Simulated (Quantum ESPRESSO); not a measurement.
TiS:

```
Ti S
1.0
     4.35388    0.00000    0.00000
     0.00000    4.35388    0.00000
     0.00000    0.00000    5.42059
Ti S
2 2
Direct
  0.00000 0.50000 0.00000
  0.50000 0.00000 0.50000
  0.00000 0.00000 0.25000
  0.00000 0.00000 0.75000
```

The cell comes from a database or a generator and needn't be the stable form of this composition.

Base run:

```yaml
Program: Quantum ESPRESSO 7.5
Functional: PW91
Potentials_or_basis: PseudoDojo 0.4.1 SR LDA standard
Cutoff: 1143 eV
Density_cutoff: 4572 eV
k_mesh: 5 × 5 × 4
Occupations: gaussian, width 0.05 eV
Spin: collinear spin, antiferromagnetic start
Starting_moments: "[2.0, -2.0, 0.0, 0.0] μB"
Hubbard_terms: Ti d U = 7 eV
```

Its results: band gap on the k mesh none (metal or under the smearing width); pressure 2.9 GPa; net moment 0.00 μB per cell; site moments Ti +1.87, -1.87; S +0.00 μB.

Task: The run is repeated on the same cell with these changes: functional from PW91 to revPBE. What comes out?

Result: Band gap on the k mesh none (metal or under the smearing width); pressure 4.2 GPa; net moment 0.00 μB per cell; site moments Ti +1.87, -1.87; S -0.00 μB.

revPBE binds less tightly than PW91, so the same cell stands under more pressure.

Caveats: the potentials were made for another functional, which shifts forces and pressure.

Wall time of the runs with 4 atoms in the input: PW91+U single point, 2.7 min; revPBE+U single point, 3 min. They ran on 2 MPI ranks of Arm Neoverse V2. Launch command: `OMP_NUM_THREADS=1 mpirun -n 2 pw.x -nk 2 -in pw.in > pw.out`. This isn't a like-for-like benchmark. The hosts were shared with other jobs, which can slow a run.
